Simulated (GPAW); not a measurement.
The system is HgS.

```
Hg S
1.0
     3.84237    0.00000    0.00000
    -1.92118    3.32759    0.00000
     0.00000    0.00000    3.49178
Hg S
1 1
Direct
  0.00000 0.00000 0.00000
  0.33333 0.66667 0.50000
```

The cell was built by a generator and needn't be a form met in nature.

Base run:

| Property | Result |
| --- | --- |
| Program | GPAW 26.7.0 |
| Functional | LDA |
| Potentials or basis | the program's PAW data sets (release 1.2.1) made for this functional |
| Cutoff | 600 eV |
| Basis | pw |
| k mesh | 8 × 8 × 8 |
| Occupations | fermi-dirac, width 0.05 eV |
| Spin | no spin polarisation |

Its results: pressure -5.9 GPa.

**Question.** After a change of settings the same cell gave: pressure 2.1 GPa. Which change was it?
A. functional from LDA to BLYP; potentials or basis from the program's PAW data sets (release 1.2.1) made for this functional to PAW data sets generated in the run's folder for this functional
B. functional from LDA to revPBE
C. functional from LDA to PBEsol; potentials or basis from the program's PAW data sets (release 1.2.1) made for this functional to PAW data sets generated in the run's folder for this functional

**Answer.** B.

revPBE binds less tightly than LDA, so the same cell stands under more pressure.

Runs at the PBE level aren't shown here.

Cost: 5 timed runs behind this (inputs of 2 atoms) took 59 to 66 s of wall time each (median 61 s), on one thread of Arm Neoverse V1. For example: LDA band structure, 59 s; revPBE band structure, 60 s; BLYP band structure, 64 s; PBEsol band structure, 66 s. The times give a sense of scale, and aren't a controlled comparison. The hosts were shared with other jobs, which can slow a run.
